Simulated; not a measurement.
**F started on an O site next to a Si vacancy in α-quartz SiO2, 71 atoms, charge −1**

All numbers come from an electronic-structure code (PAW, plane waves, no spin–orbit coupling) at the single k point (¼, ¼, ¼) without its symmetry partners. The atoms were relaxed with PBEsol in a fixed cell; other functionals are single points on those atoms unless said otherwise. The valence top and gap of the host come from its small cell on a dense mesh, with the band extrema sought between the mesh points, lined up by the mean potential, PBEsol gap 5.72 eV, HSE06 gap 7.67 eV. The charge correction uses an assumed dielectric constant of 4.5.

Cell: a = 9.902 Å, b = 9.902 Å, c = 10.886 Å, α = 90.00°, β = 90.00°, γ = 120.00°.

Nearest atoms after relaxation, from the placed atom (for vacancies from the middle of the vacant sites): Si at 1.57 Å, O at 2.54 Å, O at 2.59 Å, O at 2.64 Å, O at 2.72 Å, O at 2.94 Å, O at 3.08 Å, O at 3.11 Å.

Chemical potentials μ are those of reference phases of the elements at zero temperature by the same functional (the usual solids, diamond for C, grey Sn, and the molecules H2, N2, O2, F2, Cl2, Br2 and S8).

```tsv
functional	E(defect) − E(host) − Σ nμ + q·E_VBM (eV)	monopole (eV)	alignment (eV)	formation energy at E_F = VBM (eV)	moment (μB)	wall time, shared host
PBEsol	13.64	0.47	0.18	14.29	2.0	59 s on NVIDIA H100 (relaxation)
HSE06	15.38	0.47	0.19	16.04	2.0	84 s on NVIDIA H100
```

HSE06 one-electron levels near the gap (the ten most localised at most), from the host's valence top, not corrected for the charge's images:

```
level (eV)  spin  filling  atoms sharing it  element of the atom with most weight
      0.17  down     1.00               6.4                                     O
      0.27    up     1.00               4.1                                     O
      0.84    up     1.00               1.8                                     O
      1.19    up     1.00               2.4                                     O
      1.31  down     1.00               1.6                                     O
      1.41    up     1.00               1.6                                     O
      1.76  down     1.00               1.7                                     O
      2.07  down     1.00               2.6                                     O
      3.56  down     0.00               1.7                                     O
      4.82  down     0.00               2.7                                     O
```

PBEsol tends to spread a hole over several anions where a hybrid would trap it on one, and single points on PBEsol atoms lack that distortion.

All elements are taken at their own reference at once; growth conditions shift these energies, within the limits that competing phases set.

One k point and a cell of this size can leave errors of several tenths of an eV in such numbers.

The Si–F distance of 1.57 Å is that of an ordinary covalent bond, so fluorine appears chemically satisfied and the electronic activity lies with the oxygens left undercoordinated by the missing silicon. Electron counting supports this: removing Si leaves four holes, F in place of O supplies one electron and the negative charge another, leaving two. These match the moment of 2.0 μB and the two empty spin-down levels at 3.56 and 4.82 eV, both of mainly oxygen character and well inside the gap. They are probably nonbonding O 2p states, pushed up from the valence band by the loss of Si–O bonding and of the cation's attractive potential. The centre is therefore not fully passivated by fluorine and could in principle accept further electrons. The large formation energy with both functionals reflects the cost of breaking strong Si–O bonds, which one Si–F bond cannot repay. The parallel alignment of the two holes is not established as the ground state without a competing singlet.
